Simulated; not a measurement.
Computed with DFT PBE, scalar-relativistic, plane waves, PAW, and for the lanthanide a 4f-in-core norm-conserving potential. Settings: cutoff 690 eV, Γ-centred meshes spaced at most about 0.3 Å⁻¹, and about 0.25 Å⁻¹ or finer for metals (2π included), Gaussian smearing. No spin polarisation.

Temperature and zero-point effects are left out.

Question: Which of these relaxed structures of TmH2 is the lowest in energy?
1. Space group P6_3/mmc (No. 194), hexagonal, a = 3.612 Å, c = 5.508 Å. Around Tm lie 3 H at 2.09 Å and 6 H at 2.50 Å; H on a site of symmetry -6m2 has 3 Tm at 2.09 Å and 6 H at 2.50 Å; H on a site of symmetry -3m has 6 H at 2.50 Å, 6 Tm at 2.50 Å and 2 H at 2.75 Å.
2. Space group Fm-3m (No. 225), cubic, a = 5.073 Å. Tm has 8 H at 2.20 Å; H has 4 Tm at 2.20 Å and 6 H at 2.54 Å.

Answer: 2. The other, cell 1, lies 0.31 eV/atom higher. Forms: cell 2 fluorite type, Fm-3m; cell 1 P6_3/mmc. Counting H atoms around Tm (those within 1.25 times the shortest such distance or 1.15 times the sum of covalent radii, 1.27 where that leaves under three; a plus sign parts nearer from farther groups): cell 2 has Tm 8; cell 1 has Tm 3+6. Origin: cell 1, invented; cell 2, reached from a cell as deposited in COD, among other starts. Shaken at random and relaxed again, cell 2 came back.

With hydrogen, zero-point motion can shift such differences by 10 meV/atom or more. Cells without such a test can be saddle points. Some types were kept out of the candidates beforehand, so the set may lack a known form.

The lanthanide is trivalent by construction, without f bands, f moments or other valences.
